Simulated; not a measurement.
Level of theory: DFT PBE, scalar-relativistic, plane waves, PAW. Settings: cutoff 420 eV, Γ-centred meshes spaced at most about 0.3 Å⁻¹, and about 0.25 Å⁻¹ or finer for metals (2π included), Gaussian smearing. No spin polarisation.

Energies over the elements count from the elements' standard structures at the same level (O₂ as a molecule), with no fitted energy shifts.

These are static total energies at zero pressure. Larger cells and other orderings weren't all tried, so the list isn't exhaustive.

A search for ZnGa₄O₂ gave 4 distinct relaxed structures. Coordination counts Ga or Zn atoms around O (for each partner element, those within 1.25 times its shortest distance or 1.15 times the sum of covalent radii, where it is the nearest in units of that sum or under 1.3). Cells relaxed within their symmetry can be saddle points.

Question: What is the best candidate for ZnGa₄O₂?

Answer: The one with space group I-42m (No. 121), reached from: a cell proposed by chemical analogy. It has a = 4.356 Å, c = 12.483 Å, 16.9 Å³/atom, no gap on the mesh. Zn is surrounded by 4 Ga at 2.51 Å; Ga is surrounded by 2 O at 2.06 Å, 1 Zn at 2.51 Å and 1 Ga at 2.61 Å; O has 4 Ga at 2.06 Å. Its energy over the elements is −0.72 eV/atom. Whether it is stable depends on the other phases of the system, which aren't compared here. An observed structure of this formula, if there is one, may be missing.

```yaml
crystal:
  lattice:
    - [-2.17803, 2.17803, 6.24135]
    - [2.17803, -2.17803, 6.24135]
    - [2.17803, 2.17803, -6.24135]
  atoms:
    - { symbol: Zn, position: [0.00000, 0.00000, 0.00000] }
    - { symbol: Ga, position: [0.85386, 0.43059, 0.00000] }
    - { symbol: Ga, position: [0.43059, 0.85386, 0.00000] }
    - { symbol: Ga, position: [0.14614, 0.14614, 0.57673] }
    - { symbol: Ga, position: [0.56941, 0.56941, 0.42327] }
    - { symbol: O, position: [0.25000, 0.75000, 0.50000] }
    - { symbol: O, position: [0.75000, 0.25000, 0.50000] }
```

Question: How much higher is the P-3m1 structure with 17.5 Å³/atom and coordination O 3 (reached from: LiTa2S4 type (P-3m1))?

Answer: 105 meV/atom. It has no gap on its mesh.

Question: How much higher is the P-3m1 structure with 17.6 Å³/atom and coordination O 3 (reached from: a cell proposed by chemical analogy)?

Answer: 52 meV/atom. It has no gap on its mesh.
